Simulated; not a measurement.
Method: DFT PBE, scalar-relativistic, plane waves, PAW. Cutoff 420 eV, Γ-centred meshes of about 0.25 Å⁻¹ or finer for metals and 0.3 Å⁻¹ for insulators (2π included), Gaussian smearing. No spin polarisation.

Temperature and zero-point effects are left out.

Two relaxed structures of Nb₃Sn₂S₂:

A.

```yaml
crystal:
  lattice:
    - [3.20470, 0.00000, 0.00000]
    - [-1.60235, 2.77535, 0.00000]
    - [0.00000, 0.00000, 15.99455]
  atoms:
    - { symbol: Nb, position: [0.66667, 0.33333, 0.29771] }
    - { symbol: Nb, position: [0.33333, 0.66667, 0.70229] }
    - { symbol: Nb, position: [0.00000, 0.00000, 0.00000] }
    - { symbol: Sn, position: [0.33333, 0.66667, 0.14824] }
    - { symbol: Sn, position: [0.66667, 0.33333, 0.85176] }
    - { symbol: S, position: [0.33333, 0.66667, 0.39667] }
    - { symbol: S, position: [0.66667, 0.33333, 0.60333] }
```

B.

```yaml
crystal:
  lattice:
    - [-1.55831, 1.55831, 14.71057]
    - [1.55831, -1.55831, 14.71057]
    - [1.55831, 1.55831, -14.71057]
  atoms:
    - { symbol: Nb, position: [0.14547, 0.14547, 0.00000] }
    - { symbol: Nb, position: [0.85453, 0.85453, 0.00000] }
    - { symbol: Nb, position: [0.00000, 0.00000, 0.00000] }
    - { symbol: Sn, position: [0.57202, 0.57202, 0.00000] }
    - { symbol: Sn, position: [0.42798, 0.42798, 0.00000] }
    - { symbol: S, position: [0.68834, 0.68834, 0.00000] }
    - { symbol: S, position: [0.31166, 0.31166, 0.00000] }
```

Problem. Which form is favoured at zero pressure, and by what margin per atom?

Solution. A is lower, by 46 meV/atom. A has space group P-3m1 (No. 164), 20.3 Å³/atom and no gap on its mesh; B has space group I4/mmm (No. 139), 20.4 Å³/atom and no gap. Counting Nb or Sn atoms around S (for each partner element, those within 1.25 times its shortest distance or 1.15 times the sum of covalent radii, where it is the nearest in units of that sum or under 1.3), A has S 3 and B has S 4. In A, Nb on a site of symmetry 3m is surrounded by 3 S at 2.43 Å, 3 Sn at 3.02 Å and 6 Nb at 3.20 Å; Sn is surrounded by 6 Nb at 3.01–3.02 Å and 6 Sn at 3.20 Å; S has 3 Nb at 2.43 Å; 1 more site not described. In B, around Nb on a site of symmetry 4mm lie 4 S at 2.54 Å, 4 Sn at 3.09 Å and 4 Nb at 3.12 Å; around Sn lie 8 Nb at 3.06–3.09 Å, 4 Sn at 3.12 Å and 1 S at 3.42 Å; S has 4 Nb at 2.54 Å, 4 S at 3.12 Å and 1 Sn at 3.42 Å; 1 more site not described. Both come from trial cells of a structure search, whose lowest cell (Cmmm, 20.9 Å³/atom) lies 79 meV/atom below the lower of the two.

In P-3m1, I4/mmm an odd number of electrons in the primitive cell allows no gap without spin; a larger cell or a magnetic state could open one. A magnetic state wasn't ruled out in cells without spin, among them P-3m1. With atoms moved at random, A came back. B had no clear such test and can be a saddle point. Some types were kept out of the candidates beforehand, so the set may lack a known form.

Time and hardware: 3 of the runs behind this (PBE cell relaxation; inputs of 7 atoms) needed 94 s to 15 min of wall time each, on one thread of AMD EPYC 7R43 (Zen 3). Launch command: `dft run input.yaml --threads 1 --pin off --max-ram 2560MiB --backend cpu --events-out ev --progress --plain --runs-dir out`. The hosts were shared, so the times are rough. The program was a development build.
